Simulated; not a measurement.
Theory: DFT PBE, scalar-relativistic, plane waves, PAW. Settings: cutoff 420 eV, Γ-centred meshes spaced at most about 0.3 Å⁻¹, and about 0.25 Å⁻¹ or finer for metals (2π included), Gaussian smearing. No spin polarisation.

Temperature and zero-point effects are left out.

Question: Order these relaxed structures of HfTe₂W₂ by energy, lowest first, with the energy over the lowest of them.
A.

```
CELL_PARAMETERS angstrom
4.57889 0.00000 0.00000
-2.28945 3.96544 0.00000
0.00000 0.00000 7.47015
ATOMIC_POSITIONS crystal
Hf 0.00000 0.00000 0.00000
Te 0.66667 0.33333 0.27252
Te 0.33333 0.66667 0.72748
W 0.66667 0.33333 0.90614
W 0.33333 0.66667 0.09386
```

B.

```
CELL_PARAMETERS angstrom
3.28044 0.00000 0.00000
-1.64022 2.84095 0.00000
0.00000 0.00000 13.43916
ATOMIC_POSITIONS crystal
Hf 0.00000 0.00000 0.50000
Te 0.00000 0.00000 0.81619
Te 0.00000 0.00000 0.18381
W 0.33333 0.66667 0.32970
W 0.66667 0.33333 0.67030
```

C.

```
CELL_PARAMETERS angstrom
4.56451 0.00000 0.00000
0.00000 4.56451 0.00000
0.00000 0.00000 5.46900
ATOMIC_POSITIONS crystal
Hf 0.00000 0.00000 0.00000
Te 0.00000 0.50000 0.50000
Te 0.50000 0.00000 0.50000
W 0.50000 0.50000 0.21643
W 0.50000 0.50000 0.78357
```

Answer: B (0 meV/atom), A (229 meV/atom), C (569 meV/atom). Forms: B P-3m1; A P-3m1; C P4/mmm. Counting Te atoms around Hf and W (those within 1.25 times the shortest such distance or 1.15 times the sum of covalent radii; the shortest distance is added where it is long for a bond): B has Hf 2 from 4.2 Å, W 3; A has Hf 6, W 4; C has Hf 8, W 4. All come from invented guesses. Even the lowest of the cells shown lies +0.27 eV/atom against the elements.

Weakly bound directions are ill-defined at this level, which has no dispersion term (P-3m1 at 25.0 Å³/atom, P-3m1 at 27.1 Å³/atom), and this can change margins and order among such cells. These runs have no spin–orbit coupling, which can matter for Hf, Te and W. Cells relaxed within their symmetry can be saddle points. Some candidate types were left out of the draw beforehand, so a known form may be missing.
